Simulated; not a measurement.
Theory: DFT PBE, scalar-relativistic, plane waves, PAW, and for the lanthanide a 4f-in-core norm-conserving potential. Settings: cutoff 660 eV, Γ-centred meshes spaced at most about 0.3 Å⁻¹, and about 0.25 Å⁻¹ or finer for metals (2π included), Gaussian smearing. No spin polarisation in the final relaxations.

These are static total energies at zero pressure. All come from trial cells, and lower structures may exist.

Task: Order these relaxed structures of NdP₂ by energy, lowest first, with the energy over the lowest of them.
A.

```
Nd P
1.0
    -1.98895    1.98895    4.28978
     1.98895   -1.98895    4.28978
     1.98895    1.98895   -4.28978
Nd P
1 2
Direct
  0.50000 0.50000 0.00000
  0.12584 0.12584 0.00000
  0.87416 0.87416 0.00000
```

B.

```
Nd P
1.0
     4.21904    0.00000    0.00000
    -2.10952    3.65379    0.00000
     0.00000    0.00000    3.92097
Nd P
1 2
Direct
  0.00000 0.00000 0.00000
  0.33333 0.66667 0.50000
  0.66667 0.33333 0.50000
```

C.

```
Nd P
1.0
    -2.74390    2.74390    2.39844
     2.74390   -2.74390    2.39844
     2.74390    2.74390   -2.39844
Nd P
1 2
Direct
  0.50000 0.50000 0.00000
  0.75000 0.25000 0.50000
  0.25000 0.75000 0.50000
```

D.

```
Nd P
1.0
    -1.74340    1.74340    4.83939
     1.74340   -1.74340    4.83939
     1.74340    1.74340   -4.83939
Nd P
1 2
Cartesian
  0.0000 0.0000 0.0000
  0.0000 0.0000 2.8470
  0.0000 0.0000 6.8318
```

Result: B (0 meV/atom), A (27 meV/atom), C (76 meV/atom), D (272 meV/atom). Forms: B AlB2 type, P6/mmm; A CaC2 type, I4/mmm; C I4/mmm; D MoSi2 (C11b) type, I4/mmm. Counting P atoms around Nd (those within 1.25 times the shortest such distance or 1.15 times the sum of covalent radii, 1.27 where that leaves under three; a plus sign parts nearer from farther groups): B has Nd 12; A has Nd 10; C has Nd 8; D has Nd 2+8. B holds P–P nets (shortest 2.44 Å); A holds P–P pairs (shortest 2.16 Å); C holds P–P chains (shortest 2.40 Å) (bonds between like non-metal atoms; other contacts aren't counted).

In P6/mmm, I4/mmm at 22.6 Å³/atom, I4/mmm at 24.1 Å³/atom, I4/mmm at 19.6 Å³/atom an odd number of valence electrons (the lanthanide is held trivalent, its 4f shell in the core) allows no gap without spin; another valence of the lanthanide, a larger cell or a magnetic state could open one. Cells relaxed within their symmetry can be saddle points. Some structure types and database cells were kept out of the candidates from the start, so a known form may be missing.

The lanthanide is trivalent by construction, without f bands, f moments or other valences.

Run times: 4 of the runs behind this (PBE cell relaxation; inputs of 3 atoms) took 3.7 to 11 min of wall time each, on one thread of Intel Xeon at 2.5 GHz (Skylake/Cascade Lake). Launch command: `dft run input.yaml --threads 1 --pin off --max-ram 2560MiB --backend cpu --events-out ev --progress --plain --runs-dir out`. The hosts were shared with other jobs. The program was a development build.
